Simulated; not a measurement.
Method: DFT PBE, scalar-relativistic, plane waves, PAW. Cutoff 420 eV, Γ-centred meshes of about 0.25 Å⁻¹ or finer for metals and 0.3 Å⁻¹ for insulators (2π included), Gaussian smearing. These runs have no spin polarisation.

These are static total energies at zero pressure.

Two forms of Cd2ReGe2Se were relaxed alike.

A.

```
Cd Re Ge Se
1.0
     3.99325    0.00000    0.00000
    -1.99663    3.45826    0.00000
     0.00000    0.00000    9.26713
Cd Re Ge Se
2 1 2 1
Cartesian
  0.0000 0.0000 6.3096
  0.0000 0.0000 2.9576
  0.0000 0.0000 0.0000
  0.0000 2.3055 8.0416
  0.0000 2.3055 1.2256
  1.9966 1.1528 4.6336
```

B.

```
Cd Re Ge Se
1.0
     3.96180    0.00000    0.00000
    -1.98090    3.43102    0.00000
     0.00000    0.00000    9.53319
Cd Re Ge Se
2 1 2 1
Direct
  0.00000 0.00000 0.31612
  0.00000 0.00000 0.68388
  0.00000 0.00000 0.00000
  0.33333 0.66667 0.12910
  0.33333 0.66667 0.87089
  0.33333 0.66667 0.50000
```

Question: Which would you expect to be lower, and how large is the difference?

Answer: A is lower, by 43 meV/atom. A has space group P-6m2 (No. 187), 21.3 Å³/atom and no gap on its mesh; B has space group P-6m2 (No. 187), 21.6 Å³/atom and no gap. Counting Ge or Se atoms around Cd and Re (for each partner element, those within 1.25 times its shortest distance or 1.15 times the sum of covalent radii, where it is the nearest in units of that sum or under 1.3), A and B both have Cd 6, Re 6. A and B both hold Ge–Ge pairs. Even the lower one lies +0.10 eV/atom against the reference forms of the elements (uncorrected), so neither is stable at this level. Both come from trial cells of a structure search.

Spin–orbit coupling, which can matter for Re, is left out. Trial moments fell under 0.15 μB along the way in P-6m2; another start might hold them. Cells relaxed within their symmetry can be saddle points.

Wall-clock times, where recorded: PBE cell relaxation (4 runs, 6 atoms), 2.3 to 5 min each on one thread; PBE phonon run, 18 min on 3 threads. They ran on Arm Neoverse V1. Launch command of the longest: `dft run input.yaml --threads 3 --pin off --max-ram 7680MiB --backend cpu --events-out ev --progress --plain --runs-dir out`. Each time covers all that its run computed. The hosts were shared with other jobs. The program was a development build.
